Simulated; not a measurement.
Computed with an electronic-structure code, DFT PBE, scalar-relativistic, plane waves, PAW. All cells share a 420 eV cutoff and Γ-centred k meshes spaced at most about 0.3 Å⁻¹ (about 0.25 or finer for metals, 2π included). No spin polarisation.

All energies are static (0 K, no zero-point motion).

Two forms of Mg3ZrN2 were relaxed alike.

A.

```cif
data_structure
_symmetry_space_group_name_H-M 'I4/mmm'
_symmetry_Int_Tables_number 139
_cell_length_a 4.4348
_cell_length_b 4.4348
_cell_length_c 9.0521
_cell_angle_alpha 90.000
_cell_angle_beta 90.000
_cell_angle_gamma 90.000
_cell_volume 178.03
loop_
_atom_site_label
_atom_site_type_symbol
_atom_site_symmetry_multiplicity
_atom_site_Wyckoff_symbol
_atom_site_fract_x
_atom_site_fract_y
_atom_site_fract_z
_atom_site_occupancy
Mg1 Mg 4 d 0.00000 0.50000 0.25000 1
Mg2 Mg 2 b 0.50000 0.50000 0.00000 1
Zr1 Zr 2 a 0.00000 0.00000 0.00000 1
N1 N 4 c 0.00000 0.50000 0.00000 1
```

B.

```cif
data_structure
_symmetry_space_group_name_H-M 'P-3m1'
_symmetry_Int_Tables_number 164
_cell_length_a 3.2132
_cell_length_b 3.2132
_cell_length_c 10.3145
_cell_angle_alpha 90.000
_cell_angle_beta 90.000
_cell_angle_gamma 120.000
_cell_volume 92.23
loop_
_atom_site_label
_atom_site_type_symbol
_atom_site_symmetry_multiplicity
_atom_site_Wyckoff_symbol
_atom_site_fract_x
_atom_site_fract_y
_atom_site_fract_z
_atom_site_occupancy
Mg1 Mg 2 d 0.66667 0.33333 0.24473 1
Mg2 Mg 1 b 0.00000 0.00000 0.50000 1
Zr1 Zr 1 a 0.00000 0.00000 0.00000 1
N1 N 2 d 0.33333 0.66667 0.12513 1
```

Task: Which form is favoured at zero pressure, and by what margin per atom?

Result: B is lower, by 168 meV/atom. A has space group I4/mmm (No. 139), 14.8 Å³/atom and no gap on its mesh; B has space group P-3m1 (No. 164), 15.4 Å³/atom and no gap. Counting N atoms around Mg and Zr (those within 1.25 times the shortest such distance or 1.15 times the sum of covalent radii, 1.27 where that leaves under three; a plus sign parts nearer from farther groups; the shortest distance is added where it exceeds 1.18 times the sum of covalent radii; a slash parts the counts of unlike sites), A has Mg 2/4, Zr 4 and B has Mg 3/6+6 from 4.3 Å, Zr 6. The lower one is the more open, so pressure narrows the difference. Both come from invented guesses.

Cells relaxed within their symmetry can be saddle points.
